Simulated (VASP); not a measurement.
Crystal: FePbO3.

```
Fe O Pb
1.0
     0.00000    3.96112    3.96112
     3.96112    0.00000    3.96112
     3.96112    3.96112    0.00000
Fe O Pb
2 6 2
Direct
  0.00000 0.00000 0.00000
  0.50000 0.50000 0.50000
  0.75000 0.25000 0.25000
  0.25000 0.75000 0.75000
  0.25000 0.75000 0.25000
  0.75000 0.25000 0.75000
  0.25000 0.25000 0.75000
  0.75000 0.75000 0.25000
  0.25000 0.25000 0.25000
  0.75000 0.75000 0.75000
```

The cell was built by a generator and needn't be a form met in nature.

Base run:

| Quantity | Value |
| --- | --- |
| Program | VASP 6.6.1 |
| Functional | r2SCAN |
| Potentials or basis | VASP PAW PBE potentials, release 64 (Fe, O, Pb_d) |
| Cutoff | 520 eV |
| k mesh | 5 × 5 × 5 |
| Occupations | fermi-dirac, width 0.1 eV |
| Spin | collinear spin, typed start |
| Starting moments | [4.0, 4.0, 0.0, 0.0, 0.0, 0.0, 0.0, 0.0, 0.0, 0.0] μB |

Its results: band gap on the k mesh none (metal or under the smearing width); pressure -10.3 GPa; net moment 8.19 μB per cell; site moments Fe +3.50; O +0.15; Pb +0.02 μB.

The run is repeated on the same cell with these changes: further incar settings from ALGO = Normal; EDIFF = 1e-07 to ALGO = Normal; EDIFF = 1e-07; NBANDS = 55; moments at the start from [4.0, 4.0, 0.0, 0.0, 0.0, 0.0, 0.0, 0.0, to [4.0, -4.0, 0.0, 0.0, 0.0, 0.0, 0.0, 0.0. What comes out?

Band gap on the k mesh none (metal or under the smearing width); pressure -10.4 GPa; net moment 0.00 μB per cell; site moments Fe +3.32, -3.32; O +0.00; Pb +0.00 μB.

Caveats: the PAW data sets were made with another functional, which shifts forces and pressure a little; semilocal functionals often make such compounds metallic where correlation or magnetic order opens a gap, which also shifts bond lengths; tetrahedron occupations give inexact forces and stress in metals (some runs).

Of two timed runs behind this (r2SCAN single point; inputs of 10 atoms), the shorter took 7.9 min of wall time and the longer 8.2 min, on one MPI rank of AMD EPYC 9R45 (Zen 5). Launch command: `mpirun -np 1 vasp_std > vasp.out`. The hosts were shared with other jobs.
